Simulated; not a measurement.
This log comes from an electronic-structure code, run on ZnS, NiAs type. It starts from the r2SCAN minimum.

Structure:
```
CELL_PARAMETERS angstrom
3.58959 0.00000 0.00000
-1.79480 3.10868 0.00000
0.00000 0.00000 5.88000
ATOMIC_POSITIONS crystal
Zn 0.00000 0.00000 0.00000
Zn 0.00000 0.00000 0.50000
S 0.33333 0.66667 0.25000
S 0.66667 0.33333 0.75000
```

Main lines of the log:
```
Functional definition: HSE06
  parameter a = 0.25
  parameter omega = 0.11/bohr
  exchange = pbe_x - a*pbe_x_sr(omega) + a*exact_x_sr(omega)
  correlation = pbe_c
Crystal: 4 atoms, lattice volume = 65.614 Å³
Basis set: ecut = 420 eV, 1285 PW (Γ)
Bands: 22, of which v1, the nominal top of the filled ones, is band 18 counted from 1 (17 counted from 0)
Symmetry: 24 space group operations
Space group: P63/mmc (ITA 194)
k-points: 21 of 144
preconditioner: auto → none  [insulator: Δε(μ)=1.381 eV  σ=0.020 eV  ℏωp=27.5 eV]
Exchange kernel: α = 0.2500, screened, ω = 0.2079 Å⁻¹, Wigner–Seitz truncation, v(0) = 1046.2108 eV·Å³, q-mesh 6×6×4
relax step 1: F+E_penalty+E_count = -8445.44576987 eV  P = +0.859 GPa  Ω = 65.614 Å³
relax step 2: F+E_penalty+E_count = -8445.44685292 eV  P = +0.153 GPa  Ω = 66.090 Å³
relax step 3: F+E_penalty+E_count = -8445.44681246 eV  P = +0.002 GPa  Ω = 66.195 Å³
relax step 4: F+E_penalty+E_count = -8445.44731039 eV  P = +0.002 GPa  Ω = 66.195 Å³  (SCF on a basis re-selected at this cell)
Free energy (F): -8445.447310 eV
Fermi energy:    8.347177 eV
--- Forces (eV/Å), atoms counted from 1 ---
  atom   1  Zn      0.00000      0.00000      0.00000
  atom   2  Zn      0.00000      0.00000      0.00000
  atom   3  S       0.00000      0.00000      0.00000
  atom   4  S       0.00000      0.00000      0.00000
--- Stress (GPa, compression-positive) ---
        0.000766       0.000000       0.000000
        0.000000       0.000766       0.000000
        0.000000       0.000000       0.004639
  P = ⅓ Tr σ = 0.0021 GPa (0.021 kbar)
--- Relaxed structure (3 steps of the walk, 3 accepted, 1 SCFs on fresh bases) ---
  F+E_penalty+E_count = -8445.44731039 eV
  cell:  # Å, volume = 66.1945 Å³
    - [3.599713, 0.000000, 0.000000]
    - [-1.799857, 3.117443, 0.000000]
    - [0.000000, 0.000000, 5.898692]
  atoms:
    - { symbol: Zn, position: [0.000000, 0.000000, 0.000000] }
    - { symbol: Zn, position: [0.000000, 0.000000, 0.500000] }
    - { symbol: S, position: [0.333333, 0.666667, 0.250000] }
    - { symbol: S, position: [0.666667, 0.333333, 0.750000] }
```

**Question.** Write the input file that gave this output.

**Answer.**
```yaml
crystal:
  # lattice and atoms as above
kpoints:
  mp_grid: { grid: [6, 6, 4] }
hamiltonian:
  xc: hse06
scf:
  occupations: { method: fermi_dirac, width: 0.02 }
relax:
  f_tol: 0.005
  cell: {}
```
The relax steps with a changing cell volume need the relax block with cell. This is the file that was run; thresholds and some counts can't be read off the log exactly.

Run as `dft run input.yaml --threads 2 --pin off --max-ram 2211MiB --backend cpu --events-out ev --progress --plain --runs-dir out`. It took 3.5 min on 2 threads of Arm Neoverse N1 (shared host), load about 0.9 per core; peak host memory 1.5 GiB.

These are computed values for a spin-unpolarised cell that may be hypothetical; none is a measurement.
